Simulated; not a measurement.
## N started on an O site next to an O vacancy in rutile TiO2, 71 atoms, charge +1

The calculation used DFT, PBEsol, PAW, plane waves.

Command:

```sh
dft run in.yaml --threads 8 --pin off --max-ram 118750MiB --runs-dir r --events-out ev --progress --plain --backend cuda --devices 0, --max-vram 170GiB
```

The input less its lattice and atoms (starting moments on atoms near the defect: 2 μB in all):

```yaml
crystal:
  symmetry: { detect: false }
kpoints:
  mp_grid: { grid: [1, 1, 1], shift: [0.25, 0.25, 0.25] }
hamiltonian:
  xc: pbesol
total_charge: 1
magnetization:
  spin_polarized: true
scf:
  occupations: { method: fermi_dirac, width: 0.01 }
relax:
  f_tol: 0.03
  max_steps: 80
  escape_saddle: false
  adjacent_minimum: "off"
output:
  forces: true
  eigenvalues: true
  populations: true
  charged_corrections: { epsilon: 100 }
```

Start:

```
Ti O N
1.0
     9.18283    0.00000    0.00000
     0.00000    9.18283    0.00000
     0.00000    0.00000    8.81661
Ti O N
24 46 1
Cartesian
  9.1772 9.1791 0.0142
  0.0180 9.1697 2.9719
  9.1606 9.1661 5.9008
  0.0045 4.6120 0.0268
  0.0020 4.5754 2.9953
  9.1675 4.5786 5.8730
  4.6068 9.1792 0.0163
  4.5700 9.1493 2.9184
  4.6255 0.0053 5.9216
  4.5873 4.6207 8.8091
  4.6358 4.5939 2.9796
  4.5736 4.6135 5.8930
  2.2519 2.2824 1.4803
  2.3118 2.3084 4.4242
  2.3071 2.2920 7.3941
  2.2959 6.8752 1.4818
  2.2627 6.8760 4.4033
  2.3110 6.8875 7.3599
  6.8855 2.2631 1.4768
  6.8876 2.3272 4.4132
  6.8836 2.3051 7.3522
  6.9129 6.8605 1.4942
  6.9134 6.8788 4.4065
  6.8941 6.8976 7.3624
  1.4021 1.3966 8.8038
  1.3899 1.3953 2.9480
  1.4016 1.3901 5.8548
  1.3714 5.9863 8.8144
  1.4117 6.0028 2.9651
  1.3760 5.9944 5.8779
  6.0261 1.3743 8.7935
  5.9902 1.3926 2.9395
  5.9944 1.4099 5.8416
  5.9585 5.9925 0.0104
  6.0058 5.9908 2.9530
  6.0054 6.0153 5.8898
  3.1732 3.1914 0.0252
  3.1851 3.1985 2.9242
  3.1650 3.1932 5.8409
  3.2152 7.8014 8.7844
  3.1803 7.7716 2.9342
  3.1566 7.7924 5.9105
  7.8038 3.1939 0.0027
  7.7902 3.1992 2.9176
  7.7929 3.1723 5.8816
  7.7582 7.8075 8.8031
  7.7630 7.8082 2.9893
  7.7812 7.7933 5.8653
  0.8960 3.6529 1.4881
  0.8938 3.6733 4.4171
  0.9015 3.6991 7.3593
  0.9034 8.2686 1.4426
  0.9114 8.2819 4.4382
  0.9061 8.2365 7.3450
  5.4656 3.7065 1.4370
  5.5023 3.7109 7.3896
  5.4984 8.2752 1.4872
  5.5047 8.3105 4.4179
  5.4591 8.3006 7.4009
  3.6833 0.8727 1.4409
  3.7061 0.9341 4.3816
  3.7018 0.9254 7.3451
  3.6898 5.5235 1.4853
  3.6985 5.4582 7.3736
  8.3242 0.8659 1.4535
  8.2741 0.8819 4.4154
  8.3010 0.8743 7.3489
  8.2770 5.5023 1.4576
  8.2867 5.4720 4.4203
  8.2665 5.4876 7.3502
  5.5371 3.6912 4.4083
```

Steps:

```
 step  energy less the first (eV)  largest force component (eV/Å)
start                       0.000                           3.379
    1                      -2.280                           1.546
    2                      -2.983                           0.546
    3                      -3.079                           0.286
    4                      -3.096                           0.169
    5                      -3.104                           0.039
    6                      -3.105                           0.024
```

End:

```xyz
71
Lattice="9.1828 0.0000 0.0000 0.0000 9.1828 0.0000 0.0000 0.0000 8.8166" Properties=species:S:1:pos:R:3 pbc="T T T"
Ti    0.1423    9.0621    0.0023
Ti    9.0739    0.0894    2.9292
Ti    9.0984    0.1085    5.8922
Ti    9.1718    4.6433    0.0228
Ti    9.1760    4.5755    2.9686
Ti    0.0045    4.5428    5.9043
Ti    4.5444    0.0130    0.0314
Ti    4.6253    0.0199    2.9654
Ti    4.6332    9.1757    5.9037
Ti    4.5118    4.7159    8.8163
Ti    4.7517    4.4118    2.7795
Ti    4.7652    4.4179    6.0366
Ti    2.2626    2.3201    1.5133
Ti    2.3153    2.2839    4.4506
Ti    2.3064    2.3134    7.3973
Ti    2.3181    6.8755    1.5011
Ti    2.0889    7.0922    4.4080
Ti    2.3121    6.8663    7.3135
Ti    6.9628    2.2355    1.4434
Ti    6.7608    2.4282    4.4057
Ti    6.9497    2.2209    7.3684
Ti    6.8682    6.9065    1.5181
Ti    6.8738    6.8487    4.4558
Ti    6.9033    6.9221    7.3874
O     1.4116    1.3776    0.0025
O     1.3768    1.4137    2.9410
O     1.3798    1.4102    5.8803
O     1.4167    5.9835    0.0009
O     1.4545    5.9541    2.9861
O     1.4514    5.9592    5.8354
O     6.0075    1.3750    0.0037
O     5.9923    1.3938    2.9237
O     5.9875    1.3974    5.8961
O     5.9676    6.0052    0.0008
O     5.9395    5.9926    2.9458
O     5.9450    5.9875    5.8754
O     3.1765    3.2163    0.0031
O     3.1839    3.2370    2.9490
O     3.1895    3.2338    5.8711
O     3.1988    7.7624    0.0029
O     3.2178    7.7277    2.9845
O     3.2254    7.7222    5.8350
O     7.8066    3.1727    0.0008
O     7.7831    3.1924    2.9217
O     7.7875    3.1858    5.8998
O     7.8066    7.7723    0.0066
O     7.7659    7.7990    2.9412
O     7.7662    7.7965    5.8790
O     0.8935    3.7011    1.4632
O     0.8751    3.6793    4.4073
O     0.8951    3.6950    7.3498
O     0.9148    8.2629    1.5126
O     0.8385    8.3384    4.4077
O     0.9185    8.2658    7.3044
O     5.5211    3.6540    1.3750
O     5.5269    3.6560    7.4427
O     5.4802    8.2870    1.4622
O     5.4967    8.2992    4.4056
O     5.4835    8.2839    7.3501
O     3.6790    0.8968    1.4761
O     3.6773    0.8963    4.4044
O     3.6819    0.8953    7.3350
O     3.7101    5.4729    1.5017
O     3.7112    5.4705    7.3116
O     8.3079    0.8751    1.4238
O     8.2683    0.9093    4.4095
O     8.3056    0.8716    7.3936
O     8.2807    5.5001    1.4768
O     8.2779    5.4979    4.4045
O     8.2856    5.4980    7.3358
N     5.4273    3.7538    4.4057
```

The calculation finished and met its thresholds.

Time: 9.4 s of wall time on one NVIDIA GB200 with 8 processor threads, on a host shared with other runs; peak host memory 2 GiB.

Q: How much energy did the relaxation gain, and which atom moved most?

A: 3.11 eV in 6 steps, from a start with small random displacements; atom 12 (Ti) moved 0.31 Å, the median atom 0.05 Å (drift of the whole cell removed).

The moment started at 2 μB and ended at 0.0 μB; no other spin state is shown. The program warned that the state may not be the lowest. The one k point has no symmetry partners, which can distort the end along one axis.
